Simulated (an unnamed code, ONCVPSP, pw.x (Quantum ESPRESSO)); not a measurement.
## Equation-of-state test of one ONCV potential (copper)

copper (Cu), optimised norm-conserving Vanderbilt (ONCV), made with ONCVPSP 4.0.1.1 (patched build) (PBE, scalar-relativistic). Core [Ar], reference 3d10 4s1. Waves: 4s: rc 2.10 bohr, ncon 3, nbas 7, qcut 3.4 1/bohr, 1 projector; p scattering state at 0.33 Ha: rc 1.75 bohr, ncon 4, nbas 7, qcut 4.9 1/bohr, 2 projectors, debl 3.9 Ha; 3d: rc 1.60 bohr, ncon 4, nbas 9, qcut 9.2 1/bohr, 2 projectors, debl 1 Ha. Local part: polynomial inside 1.40 bohr (lpopt 3, dvloc0 6 Ha). Core correction: Teter function, fcfact 1.75, rcfact 1.7.

Atomic tests: cutoffs needed: 36 Ha and 40 Ha (the cutoffs (Ha) at which the residual kinetic energy of the hardest occupied pseudo-wave falls to 1 and 0.1 mHa per electron); ghost test: no bound ghost flagged; GHOST(+) flagged for p at 593.2 eV; configuration tests: 1 of 4 tests not solved or not reliable.

Crystal test: fcc Cu in pw.x 7.5, no spin, 15³ k-points, Fermi–Dirac smearing 0.01 Ry, cutoffs 95/380 Ry. The reference is all-electron LAPW (unnamed code) with the same functional, mesh and smearing; V0 and B0 come from Birch–Murnaghan fits to the pressures at five volumes. Errors are pseudo minus all-electron; Δ is the rms difference of the E(V) curves that follow from these fits, minima aligned, over ±6 % about the mean V0. Mesh and smearing are coarse, so the numbers serve the comparison and aren't converged zero-temperature values; the lattice is a test structure that the element need not adopt.

```csv
V (Å³/atom),P all-electron (GPa),P pseudo (GPa)
11.403,7.47,10.69
11.703,3.14,6.49
12.003,-0.58,2.35
12.303,-3.78,-1.53
12.603,-6.53,-4.96
```

All-electron: a0 = 3.629 Å (V0 = 11.95 Å³/atom), B0 = 140.8 GPa.

Pseudopotential: mean pressure error (GPa): +2.66; a0 (Å): 3.653; a0 error (%): +0.65; B0 error (%): +8.7; Δ (meV/atom): 7.1. This is a poor potential for the solid. Atomic configuration tests: 1 of 4 tests not solved or not reliable.

Question: At the middle volume, how do free energy and pressure move when the wave cutoff is lowered (ecutrho kept at four times it)?

Answer:

| cutoff (Ry) | shift of F (meV/atom) | shift of P (GPa) |
| --- | --- | --- |
| 43 | +43713.3 | -1806.23 |
| 57 | +6815.5 | -560.38 |
| 76 | +104.9 | -21.25 |

The run at the middle volume (120 k-points, 8 iterations) took about 30 s on one core of a shared host (Neoverse-N1, 64 threads, 124 GiB, load 58).
